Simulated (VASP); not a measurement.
# Sn: spin susceptibility from a Zeeman field

Sn, Im-3m (no. 229), 1 atom in the cell. LDA, Zeeman field on the spins; PAW potentials Sn_d (LDA set).

BEXT (eV): 0.005.

## Input

INCAR.step1:
```
ALGO = Normal
EDIFF = 1E-8
ENCUT = 600
GGA = CA
ISMEAR = -5
ISPIN = 2
LASPH = True
LCHARG = True
LMAXMIX = 4
LORBIT = 11
LREAL = False
LWAVE = False
MAGMOM = 1*0
NBANDS = 14
NELM = 200
PREC = Accurate
SIGMA = 0.1
VOSKOWN = 1
```

INCAR.step2, as INCAR.step1 but for:
```
- LCHARG = True
+ BEXT = -0.005
+ ICHARG = 11
+ LCHARG = False
```

INCAR.step3, as INCAR.step2 but for:
```
- BEXT = -0.005
+ BEXT = 0.005
```

INCAR.step4, as INCAR.step3 but for:
```
- BEXT = 0.005
- ICHARG = 11
+ BEXT = -0.005
+ ICHARG = 1
```

INCAR.step5, as INCAR.step4 but for:
```
- BEXT = -0.005
+ BEXT = 0.005
```

KPOINTS:
```
Automatic mesh
0
Gamma
  30 30 30
  0 0 0
```

POSCAR:
```
Sn
1.0
   -1.8946518192      1.8946518192      1.8946518192
    1.8946518192     -1.8946518192      1.8946518192
    1.8946518192      1.8946518192     -1.8946518192
Sn
1
Direct
    0.0000000000      0.0000000000      0.0000000000
```

Commands (each step's output is kept before the next begins):
```
cat potpaw_LDA.64/Sn_d/POTCAR > POTCAR
cp INCAR.step1 INCAR
mpirun -np 4 vasp_std > vasp.out
cp INCAR.step2 INCAR
mpirun -np 4 vasp_std > vasp.out
cp INCAR.step3 INCAR
mpirun -np 4 vasp_std > vasp.out
cp INCAR.step4 INCAR
mpirun -np 4 vasp_std > vasp.out
cp INCAR.step5 INCAR
mpirun -np 4 vasp_std > vasp.out
```

## Result

- Spin response (muB per atom per eV): 0.76
- Stoner enhancement: 1.27
- Spin susceptibility (1e-6 emu per mole of atoms): 25

Spin moment in the field:

| BEXT (eV) | Density fixed (muB) | Density relaxed (muB) |
|---|---|---|
| -0.005 | 0.0030 | 0.0038 |
| 0.005 | -0.0030 | -0.0038 |

BEXT raises the spin-up levels and lowers the spin-down ones by its value.

Limits: Spin-orbit coupling isn't included.

VASP 6.6.1 took 1711 s on 4 cores (AMD EPYC 7R43 (Zen 3)), a shared host.
